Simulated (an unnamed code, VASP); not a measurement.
AlP: VASP beside the unnamed code

The input INCAR:

```
ALGO = Fast
EDIFF = 1E-6
ENCUT = 520
GGA = PE
ISIF = 2
ISMEAR = -1
LASPH = T
LCHARG = F
LREAL = F
LWAVE = F
NBANDS = 11
NELM = 100
PREC = Accurate
SIGMA = 0.1
```

KPOINTS

```
k-points
0
Gamma
  6 6 6
```

POSCAR

```
AlP
1.0
    0.0000000000      2.5839260000      2.5839260000
    2.5839260000      0.0000000000      2.5839260000
    2.5839260000      2.5839260000      0.0000000000
Al P
1 1
Direct
    0.5000000000      0.5000000000      0.5000000000
    0.0000000000      0.0000000000      0.0000000000
```

Input for the unnamed code:

```yaml
crystal:
  lattice:
    - [0.0, 2.583926, 2.583926]
    - [2.583926, 0.0, 2.583926]
    - [2.583926, 2.583926, 0.0]
  atoms:
    - { symbol: Al, position: [0.5, 0.5, 0.5] }
    - { symbol: P, position: [0.0, 0.0, 0.0] }
  symmetry: { tolerance: 0.0003 }
kpoints:
  mp_grid: { grid: [6, 6, 6], shift: [0, 0, 0] }
magnetization:
  spin_polarized: false
scf:
  occupations: { method: fermi_dirac }
  eigensolver: { kind: davidson }
hamiltonian:
  pseudopotentials: { kind: paw }
  xc: pbe
basis:
  ecutwfc: 420
output:
  forces: true
  stress: true
  eigenvalues: true
  write_density: true
  write_potential: true
  elf: true
  volumetric_format: npy
```

The cell was built by a generator and needn't be a form met in nature.

Alike in both runs: task single point; functional PBE; k mesh 6 × 6 × 6; no spin polarisation.

|  | VASP | unnamed code |
| --- | --- | --- |
| version | VASP 6.6.1 | unnamed code |
| potentials or method | VASP PAW PBE potentials, release 64 (Al, P) | PAW plane waves |
| plane-wave cutoff (eV) | 520 | 420 |
| occupations | fermi-dirac, width 0.1 eV | fermi-dirac |
| valence electrons in the cell | 8 | 8 |

The unnamed code gave:

| Property | Result |
| --- | --- |
| gap on the k mesh at the Fermi level (eV) | none |
| pressure (GPa) | -4.6 |

Q: What did VASP give for the same quantities?

A: gap on the k mesh at the Fermi level (eV): none; pressure (GPa): -4.7.

A gap of «none» marks a metal or a gap that the smearing closes.
